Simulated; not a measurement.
## Si started on a Ba site in cubic perovskite BaZrO3, 40 atoms, charge +1

All numbers come from an electronic-structure code (PAW, plane waves, no spin–orbit coupling) at the single k point (¼, ¼, ¼) without its symmetry partners. The atoms were relaxed with PBEsol in a fixed cell; other functionals are single points on those atoms unless said otherwise. The valence top and gap of the host come from its small cell on a dense mesh, with the band extrema sought between the mesh points, lined up by the mean potential, PBEsol gap 3.17 eV, HSE06 gap 4.74 eV. The charge correction uses an assumed dielectric constant of 40.

Cell: a = 8.362 Å, b = 8.362 Å, c = 8.362 Å, α = 90.00°, β = 90.00°, γ = 90.00°.

Nearest atoms after relaxation, from the placed atom (for vacancies from the middle of the vacant sites): O at 1.70 Å, O at 1.70 Å, O at 1.70 Å, Zr at 2.66 Å, O at 3.11 Å, O at 3.21 Å, O at 3.28 Å, O at 3.37 Å.

Chemical potentials μ are those of reference phases of the elements at zero temperature by the same functional (the usual solids, diamond for C, grey Sn, and the molecules H2, N2, O2, F2, Cl2, Br2 and S8).

| functional | E(defect) − E(host) − Σ nμ + q·E_VBM (eV) | monopole (eV) | alignment (eV) | formation energy at E_F = VBM (eV) | moment (μB) | wall time, shared host |
| --- | --- | --- | --- | --- | --- | --- |
| PBEsol | 3.65 | 0.06 | -0.50 | 3.21 | 1.0 | 3 min on 8 threads of Platinum 8259CL (relaxation) |
| HSE06 | 2.78 | 0.06 | -0.49 | 2.35 | 1.0 | 3.2 min on 8 threads of Platinum 8259CL |

(1) How does the monopole term follow by hand for this cubic cell?

HSE06 one-electron levels near the gap (the ten most localised at most), from the host's valence top, not corrected for the charge's images:

```tsv
level (eV)	spin	filling	atoms sharing it	element of the atom with most weight
-0.14	up	1.00	17.3	spread
-0.13	down	1.00	16.2	spread
-0.13	up	1.00	17.8	spread
-0.12	down	1.00	17.7	spread
-0.10	up	1.00	16.9	spread
-0.08	down	1.00	16.5	spread
0.41	up	1.00	3.5	Si
3.47	down	0.00	2.8	Si
```

All elements are taken at their own reference at once; growth conditions shift these energies, within the limits that competing phases set.

The ideal cubic host may itself distort, and that gain is in these energies.

One k point and a cell of this size can leave errors of several tenths of an eV in such numbers.

Results:

(1) q²·α·e²/(4πε₀)/(2εL) with the Madelung constant α = 2.837 and e²/4πε₀ = 14.40 eV·Å: 1 × 2.837 × 14.40 / (2 × 40 × 8.362) = 0.06 eV.
